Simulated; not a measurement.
# YN (zincblende) under strain

Zincblende YN, relaxed with r2SCAN. Space group F-43m (No. 216), cubic; conventional cell a = 5.267 Å, 18.27 Å³ an atom. Around Y lie 4 N at 2.28 Å; around N lie 4 Y at 2.28 Å.

The axes x, y and z are those of this cell:
```
CELL_PARAMETERS angstrom
0.00000 2.63372 2.63372
2.63372 0.00000 2.63372
2.63372 2.63372 0.00000
ATOMIC_POSITIONS crystal
Y 0.00000 0.00000 0.00000
N 0.25000 0.25000 0.25000
```

Unstrained: With PBE the valence top lies at W and the conduction bottom at Γ, 2.075 eV higher; the smallest vertical gap, at W, is 2.215 eV. With r2SCAN the valence top lies at W and the conduction bottom at Γ, 2.508 eV higher; the smallest vertical gap, at W, is 2.581 eV. The HSE06 gap is indirect, 3.055 eV (W to Γ), below the direct gap of 3.252 eV at W. Meshes: PBE 8×8×8, r2SCAN 8×8×8, HSE06 6×6×6. Strains are changes of length per length. After each strain the atoms were relaxed again with r2SCAN within the symmetry that the strain leaves, so tilts or polar shifts that break it weren't tested; points keep the names that they have in the unstrained zone. Spin-unpolarised throughout. Whether this structure exists isn't addressed.

Changes of the least gap in eV (an overlap counts as a negative gap):
```tsv
strain	volume change (%)	space group	PBE	r2SCAN	HSE06	G0W0@PBE (mesh)	energy rise, r2SCAN (meV/atom)
epitaxial -0.5 % in the xy plane, free normal strain +0.74 %	-0.3	I-4m2	-0.007	-0.005	–	0.00	0.2
uniaxial -1.5 % along x	-1.5	I-4m2	+0.008	+0.011	–	+0.01	1.8
isotropic +2.0 % on every length	+6.1	F-43m	-0.152	-0.157	-0.171	-0.14	23.0
epitaxial +2.0 % in the xy plane, free normal strain -3.38 %	+0.5	I-4m2	-0.092	-0.088	–	-0.06	3.1
isotropic -4.0 % on every length	-11.5	F-43m	+0.231	+0.159	+0.272	+0.29	108.7
```
Unstrained, G0W0@PBE with 152 empty bands, a screening cutoff of 150 eV and a 4×4×4 mesh gives 2.59 eV on its mesh; the band count follows the volume. The G0W0 figures hold for the stated bands, cutoff and mesh and aren't extrapolated.

Epitaxial -0.5 % in the xy plane, free normal strain +0.74 %. r2SCAN: the gap goes from 2.508 to 2.503 eV (-0.005 eV). Stress change with r2SCAN, compression positive: xx +0.44, yy +0.44, zz +0.02 GPa.

Uniaxial -1.5 % along x, other directions held. r2SCAN: the gap goes from 2.508 to 2.519 eV (+0.011 eV). Stress change with r2SCAN, compression positive: xx +2.09, yy +1.69, zz +1.69 GPa.

Isotropic +2.0 % on every length. HSE06: the gap goes from 3.055 to 2.884 eV (-0.171 eV). Stress change with r2SCAN, compression positive: xx -6.28, yy -6.28, zz -6.28 GPa. For HSE06, dE_g/d ln V = -2.9 eV over this step.

Epitaxial +2.0 % in the xy plane, free normal strain -3.38 %. r2SCAN: the gap goes from 2.508 to 2.420 eV (-0.088 eV). Stress change with r2SCAN, compression positive: xx -1.21, yy -1.21, zz 0.00 GPa.

Isotropic -4.0 % on every length. HSE06: the gap goes from 3.055 to 3.327 eV (+0.272 eV); it turns from indirect (W → Γ) to direct (W). Stress change with r2SCAN, compression positive: xx +18.23, yy +18.23, zz +18.23 GPa.

The meshes of the hybrids are coarse, so their gaps aren't converged to the digits shown.

Cost: 21 timed runs behind this (inputs of 2 atoms) needed 1.3 to 53 s of wall time each (median 7.5 s), on 2 threads (processor not recorded). For example: PBE single point (6 runs), 1.3 to 2.7 s each; r2SCAN single point (6 runs), 3.6 to 7.7 s each; HSE06 single point (3 runs), 50 to 53 s each. This isn't a like-for-like benchmark. The program was a development build.
